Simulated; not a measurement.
**A sheet of SnSO under strain**

A free-standing layer, 3 atoms in a cell of 3.440 × 3.440 Å at 120° (1T type), 2.49 Å between its outer nuclei, built from a prototype, its stability not tested in these runs. The program: PBE+D3(BJ), PAW, 420 eV, 9×9×1 mesh. It is strained by x per cent equally along both axes, atoms relaxed; y is the tensile stress along x per length. The small cell can't ripple, as a free sheet would under compression.

```tsv
x (%)	y (N/m)
-4.0	-5.68
-2.0	-2.57
0.0	0.00
2.0	2.08
4.0	3.75
7.0	?
```

Question: Fit y = c1 x + c2 x² to the other rows, give the stiffness, and predict the missing row.

Answer: Least squares on the rows shown. y = 1.176 x − 0.06037 x². The stiffness C11 + C12 is 100 c1 = 118 N/m. At x = 7.0 the fit asked for gives 5.27 N/m. The run gave 5.63 N/m, so the fit is 0.36 N/m too low, 3.2 % of the span of the series, against an rms of 0.02 N/m on the fitted rows. The row lies outside the fitted range. With a term in x³ added, a fit to the same known rows predicts 5.61 N/m, so most of the miss is curvature that the known rows already hold.

Wall times with 3 atoms in the input, where recorded: PBE+D3(BJ) cell relaxation, 14 s; PBE+D3(BJ) relaxation (5 runs), 19 to 24 s each. They ran on one thread (processor not recorded). The times give a sense of scale, and aren't a controlled comparison. The program was a development build.
